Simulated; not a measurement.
Method: DFT PBE, scalar-relativistic, plane waves, PAW. Settings: cutoff 420 eV, Γ-centred meshes spaced at most about 0.3 Å⁻¹, and about 0.25 Å⁻¹ or finer for metals (2π included), Gaussian smearing. Spin is collinear in cells that carry moments; the others ran without spin or lost their moments.

Temperature and zero-point effects are left out.

Two forms of TiSn2Te4 were relaxed alike.

A. (no moments)

```
CELL_PARAMETERS angstrom
8.11950 0.00000 0.00000
0.00000 13.90956 0.00000
0.00000 0.00000 4.12118
ATOMIC_POSITIONS crystal
Ti 0.50000 0.50000 0.00000
Ti 0.00000 0.00000 0.00000
Sn 0.84738 0.65209 0.50000
Sn 0.15262 0.34791 0.50000
Sn 0.65262 0.15209 0.50000
Sn 0.34738 0.84791 0.50000
Te 0.59697 0.69468 0.00000
Te 0.40303 0.30532 0.00000
Te 0.72613 0.45074 0.50000
Te 0.27387 0.54926 0.50000
Te 0.09697 0.80532 0.00000
Te 0.90303 0.19468 0.00000
Te 0.22613 0.04926 0.50000
Te 0.77387 0.95074 0.50000
```

B. (parallel moments up to 0.3 μB)

```
CELL_PARAMETERS angstrom
2.04449 1.18039 15.74503
-2.04449 1.18039 15.74503
0.00000 -2.36077 15.74503
ATOMIC_POSITIONS crystal
Ti 0.00000 0.00000 0.00000
Sn 0.42446 0.42446 0.42446
Sn 0.57554 0.57554 0.57554
Te 0.12746 0.12746 0.12746
Te 0.87254 0.87254 0.87254
Te 0.29957 0.29957 0.29957
Te 0.70043 0.70043 0.70043
```

Question: Which would you expect to be lower, and how large is the difference?

Answer: B is lower, by 12 meV/atom. A has space group Pbam (No. 55), 33.2 Å³/atom and no gap on its mesh; B has space group R-3m (No. 166), 32.6 Å³/atom and no gap. Counting Te atoms around Sn and Ti (those within 1.25 times the shortest such distance or 1.15 times the sum of covalent radii, 1.27 where that leaves under three; a plus sign parts nearer from farther groups), A has Ti 6, Sn 3+2 and B has Ti 6, Sn 3+3. Their magnetic states differ too, which can make part of the margin. Both come from invented guesses. The lowest form computed isn't among them: it has space group Cmmm (No. 65), 34.0 Å³/atom and lies 11 meV/atom below the best shown.

The k mesh leaves some 4 meV/atom of noise in the energy of each metallic cell. No dispersion correction is applied, so the spacing and binding between layers, chains or molecules are poorly described (Pbam, R-3m), and this can change margins and order among such cells. Spin–orbit coupling, which can matter for Te, is left out. Another magnetic order may lie lower. Cells relaxed within their symmetry can be saddle points. Some candidate types were left out of the draw beforehand, so a known form may be missing.
